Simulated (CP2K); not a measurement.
The system is RuN.

```
Ru N
1.0
     3.18882    0.00000    0.00000
     1.59441    2.76160    0.00000
     1.59441    0.92053    2.60366
Ru N
1 1
Direct
  0.50000 0.50000 0.50000
  0.00000 0.00000 0.00000
```

The cell comes from a database or a generator and needn't be the stable form of this composition.

Base run:

| Property | Result |
| --- | --- |
| Program | CP2K 2026.2 |
| Functional | vdW-DF-cx |
| Potentials or basis | POTENTIAL_UZH Ru GTH-PBE-q16, N GTH-PBE-q5; TZVP-MOLOPT-PBE-GTH basis |
| Density cutoff | 9184 eV |
| k mesh | 10 × 10 × 10 |
| Occupations | fermi-dirac, width 0.05 eV |
| Spin | no spin polarisation |

Its results: band gap on the k mesh none (metal or under the smearing width); pressure -34.9 GPa.

Question: After a change of settings the same cell gave: band gap on the k mesh none (metal or under the smearing width); pressure -25.6 GPa. Which change was it?
A. functional from vdW-DF-cx to M06-L
B. functional from vdW-DF-cx to PBE
C. functional from vdW-DF-cx to HLE16
D. functional from vdW-DF-cx to PBEsol

Answer: A.

Caveats: the potentials were made for another functional, which shifts forces and pressure; the basis of atomic orbitals isn't converged, which shifts pressures, moduli and gaps; the pressure on the cell as given is tens of GPa (some runs).

Timing: 7 timed runs behind this (inputs of 2 atoms) took 63 s to 3.3 min of wall time each (median 65 s), on one thread of Arm Neoverse V2. Of these: PBE single point, 63 s; PBEsol band structure, 65 s; vdW-DF-cx single point, 65 s; HLE16 single point, 1.8 min; M06-L band structure, 3.3 min. The times give a sense of scale, and aren't a controlled comparison. The hosts were shared, so the times are rough.
